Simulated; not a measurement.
input.yaml (unnamed code)

```yaml
crystal:
  lattice:
    - [-1.9035740488, 1.9035740488, 1.9035740488]
    - [1.9035740488, -1.9035740488, 1.9035740488]
    - [1.9035740488, 1.9035740488, -1.9035740488]
  atoms:
    - { symbol: Sn, position: [0.0, 0.0, 0.0] }
hamiltonian:
  xc: hse06
  pseudopotentials:
    kind: paw
    paw:
      Sn: "pseudopotentials/Sn.paw"
basis:
  ecutwfc: 420
  fft_grid_basis: typed
kpoints:
  mp_grid: { grid: [6, 6, 6], shift: [0, 0, 0] }
magnetization:
  spin_polarized: false
scf:
  occupations: { method: fermi_dirac, width: 0.1 }
```

and its output:

```
Engine: dft, aarch64-unknown-linux-gnu
Pseudopotentials: kind: paw
Pseudopotential: Sn, paw, valence charge 14, recommended cutoff 420 eV (normal) 
Functional definition: HSE06
  parameter a = 0.25
  parameter omega = 0.11/bohr
  exchange = pbe_x - a*pbe_x_sr(omega) + a*exact_x_sr(omega)
  correlation = pbe_c
Crystal: 1 atoms, lattice volume = 27.591 Å³
Basis set: ecut = 420 eV, 555 PW (Γ)
Bands: 11, of which v1, the nominal top of the filled ones, is band 7 counted from 1 (6 counted from 0)
Symmetry: 48 space group operations
Space group: Im-3m (ITA 229), of the structure as read, at distance tolerance 3.0e-5 Å
k-points: 16 of 216
Non-local potential: Sn, projectors of the file, l = 0: 2, l = 1: 2, l = 2: 2, l = 3: 2
PAW form: soft (Blöchl's): semilocal exchange-correlation on the pseudo side does not see the compensation charge
PAW frozen core: Sn, regenerated for the run's functional, and the local potential with it (the file was generated under x = pbe(κ = 0.804, μ = 0.2195149727645171), c = pbe(β = 0.06672455060314922))
PAW one-centre angular grid: Sn, 590 points (default); XC on 64 Gauss nodes
Initial density: superposition of atomic densities (neutral atoms: chi_scale 0, normalization atom), corrected by the library's trained network
Initial wavefunctions: pseudopotential atomic-orbital guess
Functional: x = pbe(κ = 0.804, μ = 0.2195149727645171), c = pbe(β = 0.06672455060314922), warm-up for x = pbe(κ = 0.804, μ = 0.2195149727645171) + 0.25 (exact − pbe) at short range (hse, ω = 0.20786987370883472 Å⁻¹), c = pbe(β = 0.06672455060314922); HSE06 as pw.x's `hse` composes it (authors' and Libxc's form: `xc: wpbeh`)
SCF iter   1: F=—  HF=-6024.171757 eV  |F-HF|=—  |Δ(HF+E_count)|=         —  Δρ=6.07e-4  dr2=4.14e-5  ethr=1.77e-3  ⟨swp⟩=10.5  Hψ=844  notcnv=0
SCF iter   2: F=—  HF=-6024.171980 eV  |F-HF|=—  |Δ(HF+E_count)|=   2.23e-4  Δρ=2.36e-4  dr2=4.47e-6  ethr=2.96e-7  ⟨swp⟩=5.0  Hψ=637  notcnv=0  defer=1
SCF iter   3: F=—  HF=-6024.171995 eV  |F-HF|=—  |Δ(HF+E_count)|=   1.48e-5  Δρ=9.16e-5  dr2=6.87e-7  ethr=3.19e-8  ⟨swp⟩=3.0  Hψ=336  notcnv=0
iter 4 solved again at ethr=2.25e-11 eV; its pass at ethr=4.90e-9 eV (dr2=3.14e-9 eV) is discarded
SCF iter   4: F=—  HF=-6024.171998 eV  |F-HF|=—  |Δ(HF+E_count)|=   2.82e-6  Δρ=5.12e-6  dr2=3.65e-9  ethr=2.25e-11  ⟨swp⟩=4.1  Hψ=824  notcnv=0
SCF iter   5: F=-6024.171998 eV  HF=-6024.171998 eV  |F-HF|=5.91e-11  |Δ(HF+E_count)|=   5.23e-9  Δρ=6.96e-7  dr2=6.33e-11  ethr=2.25e-11  ⟨swp⟩=4.0  Hψ=450  notcnv=0
SCF 1 converged in 5 iterations: F = -6024.171998 eV  dr2 = 6.33e-11
Initial density: handed on by an earlier stage of this run
Initial wavefunctions: those handed on with the density
Functional: x = pbe(κ = 0.804, μ = 0.2195149727645171) + 0.25 (exact − pbe) at short range (hse, ω = 0.20786987370883472 Å⁻¹), c = pbe(β = 0.06672455060314922); HSE06 as pw.x's `hse` composes it (authors' and Libxc's form: `xc: wpbeh`)
Exchange kernel: α = 0.2500, screened, ω = 0.2079 Å⁻¹, Wigner–Seitz truncation, v(0) = 1044.4344 eV·Å³, q-mesh 6×6×6, nearest image of the exchange supercell L = 19.78 Å, pair-density grid 15×15×15, without the augmentation charges, whose exchange is taken in its separable form by FFT convolution over the k-point mesh (sized by the pseudopotential files, 18×18×18 at the most), smooth part of the exact exchange by density-matrix convolution
Frozen-core exchange: fock
iter 1 solved again at ethr=2.05e-5 eV; its pass at ethr=1.00e-1 eV (dr2=2.86e-3 eV) is discarded
SCF iter   1: F=—  HF=-6028.218551 eV  |F-HF|=—  |Δ(HF+E_count)|=         —  Δρ=5.44e-3  dr2=4.04e-3  ethr=2.05e-5  ⟨swp⟩=4.8  Hψ=1041  notcnv=0
SCF iter   2: F=—  HF=-6028.217274 eV  |F-HF|=—  |Δ(HF+E_count)|=   1.28e-3  Δρ=1.79e-3  dr2=6.38e-4  ethr=2.05e-5  ⟨swp⟩=3.0  Hψ=368  notcnv=0
SCF iter   3: F=—  HF=-6028.219270 eV  |F-HF|=—  |Δ(HF+E_count)|=   2.00e-3  Δρ=1.01e-3  dr2=1.43e-4  ethr=3.20e-6  ⟨swp⟩=4.0  Hψ=416  notcnv=0
SCF iter   4: F=—  HF=-6028.219242 eV  |F-HF|=—  |Δ(HF+E_count)|=   2.75e-5  Δρ=1.69e-4  dr2=6.79e-6  ethr=9.63e-7  ⟨swp⟩=2.7  Hψ=312  notcnv=0
SCF iter   5: F=-6028.219265 eV  HF=-6028.219265 eV  |F-HF|=1.02e-7  |Δ(HF+E_count)|=   2.25e-5  Δρ=5.80e-5  dr2=5.61e-7  ethr=2.90e-8  ⟨swp⟩=4.1  Hψ=493  notcnv=0
SCF 2 stopped early in 5 iterations: F = -6028.219265 eV  dr2 = 5.61e-7
hybrid outer 1: dexx = +2.126e-3 eV, tail = 2.44e-5 eV
Exchange kernel: α = 0.2500, screened, ω = 0.2079 Å⁻¹, Wigner–Seitz truncation, v(0) = 1044.4344 eV·Å³, q-mesh 6×6×6, nearest image of the exchange supercell L = 19.78 Å, pair-density grid 15×15×15, without the augmentation charges, whose exchange is taken in its separable form by FFT convolution over the k-point mesh (sized by the pseudopotential files, 18×18×18 at the most), smooth part of the exact exchange by density-matrix convolution
Frozen-core exchange: fock
SCF iter   1: F=—  HF=-6028.219125 eV  |F-HF|=—  |Δ(HF+E_count)|=         —  Δρ=1.92e-5  dr2=7.63e-8  ethr=8.72e-7  ⟨swp⟩=3.4  Hψ=388  notcnv=0
SCF iter   2: F=-6028.219126 eV  HF=-6028.219126 eV  |F-HF|=1.93e-8  |Δ(HF+E_count)|=   1.02e-6  Δρ=1.23e-5  dr2=6.93e-8  ethr=4.20e-10  ⟨swp⟩=4.8  Hψ=579  notcnv=0
SCF 3 converged in 2 iterations: F = -6028.219126 eV  dr2 = 6.93e-8
hybrid outer 2: dexx = +1.792e-7 eV, tail = 1.49e-7 eV, Δε = 3.45e-3 eV (about 5.01e-4 eV left of the loop's levels)
hybrid SCF converged: 2 outer / 7 inner (+5 warm-up), last move |dexx| = 1.79e-7 eV, tail = 1.49e-7 eV
Stability not checked: this state was not tested for a lower state beside it, because the functional holds exact exchange (a hybrid, or Hartree-Fock), whose exchange loop this test does not read (fock_operator; see scf.lower_state_search)
Free energy (F): -6028.219126 eV
Frozen-core exchange: fock
Harris-Foulkes:  -6028.219126 eV  (|F-HF|=1.93e-8)
Internal energy: -6028.211972 eV  (E = F + TS)
E sigma→0 (E₀):  -6028.215549 eV
Entropy (-TS):   -0.007155 eV (-7.155 meV/atom)
Fermi energy:    10.709503 eV
--- Per-component energies (eV) ---
  E_band       = -110.245666
  E_kinetic    = 185.024636
  E_local      = -832.286873  (includes V_loc(G=0)·N_el)
  E_nonlocal   = -33.686099
  E_hartree    = 523.643532
  E_xc         = -300.600832
  E_vxc        = -76.870407  (∫ρ·V_xc dr)
  E_exx        = -36.058733  (= α·E_x^exact, valence–valence)
  E_paw        = -4185.580803  (= ΣΔE_a)
  E_vpaw       = -327.589839  (= ΣTr[D̂ρ^β])
  E_aug_tail   = -0.000000  (compensation charges beyond the density's cutoff)
  E_ewald      = -1348.925672
  E_core_change = 0.258873  (= ΣΔE_core)
  E_smearing   = -0.007155  (= −TS)
  E_closure    = -0.000000  (closes the sum)
  Σ components = -6028.219126   (vs F -6028.219126, Δ=0.00e0)
--- Band table (eV; the first three rows and the last of 16) ---
  k-point 0: bands = ["-13.3146", "-13.3146", "-13.3146", "-13.1760", "-13.1760", "-1.7759", "19.2920", "19.2920", "19.2920", "23.4104"]
  k-point 1: bands = ["-13.3261", "-13.3000", "-13.2609", "-13.1877", "-13.1781", "-1.1057", "15.1768", "17.4508", "18.4847", "20.9096"]
  k-point 2: bands = ["-13.3491", "-13.2912", "-13.1935", "-13.1821", "-13.1517", "0.9046", "9.5084", "15.3873", "17.1436", "19.5117"]
  k-point 15: bands = ["-13.3346", "-13.3346", "-13.1163", "-13.1163", "-13.1163", "7.9789", "10.0671", "10.0671", "10.0671", "14.6914"]
  guard bands above this table: 1 of the run's 11 bands, where the rule asks 2: the bands that hold charge and the lowest empty level above them stay in the table. The solve was not asked for them (output.publish_guard_bands: true or output.eigenvalues: true publishes all)
```

Launched by

```sh
dft run input.yaml --threads 4 --pin off --max-ram 8192MiB --backend cpu --events-out ev --progress --plain --runs-dir out
```

On 4 threads of Arm Neoverse V1 (shared host) this took about 3.4 s of wall time and 9.5 s of CPU time, with 0.72 GiB at the peak.
